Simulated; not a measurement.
## TePb: levels along high-symmetry lines

```
Pb Te
1.0
     0.00000    3.28357    3.28357
     3.28357    0.00000    3.28357
     3.28357    3.28357    0.00000
Pb Te
1 1
Cartesian
  0.0000 0.0000 0.0000
  3.2836 3.2836 3.2836
```

Atom numbers follow the list: Pb1, Te2.

The structure comes from a relaxation in the same program, started in the rocksalt type, and has space group Fm-3m. Whether it is a known phase or the ground state wasn't checked.

No spin–orbit coupling, which matters for the heavy atoms here.

Level of theory: DFT, r2SCAN, all-electron LAPW, scalar-relativistic.

The runs use a Γ-centred 9×9×9 k mesh, Fermi–Dirac smearing of 0.03 eV, basis error target 0.5 meV/atom, no spin polarisation.

Points in fractions of the reciprocal vectors of this cell: Γ (0, 0, 0), X (0.5, 0, 0.5), U (0.625, 0.25, 0.625), K (0.375, 0.375, 0.75), L (0.5, 0.5, 0.5), W (0.5, 0.25, 0.75). The path joins them by straight lines in the order Γ–X–U–K–Γ–L–W–X; legs that retrace an earlier one aren't tabulated. Energies are in eV from the top of the valence band.

Problem. Is there a gap, and where are the band edges?

Solution. 1.12 eV, direct at L (0.5, 0.5, 0.5).

Problem. List the levels between -5 and 5 eV at the symmetry points.

Solution. 
Γ: -1.30 (×3), 4.30 (×3)
X: -4.30, -2.68 (×2), 3.80
U: -3.93, -2.18, -1.96, 3.83, 3.96
K: -3.93, -2.18, -1.96, 3.83, 3.96
L: -0.86 (×2), 0.00, 1.12, 1.55 (×2)
W: -3.61 (×2), -0.36, 1.95

The run behind this (2 atoms in its input) needed 23 s on one thread (processor not recorded). The program was a development build.
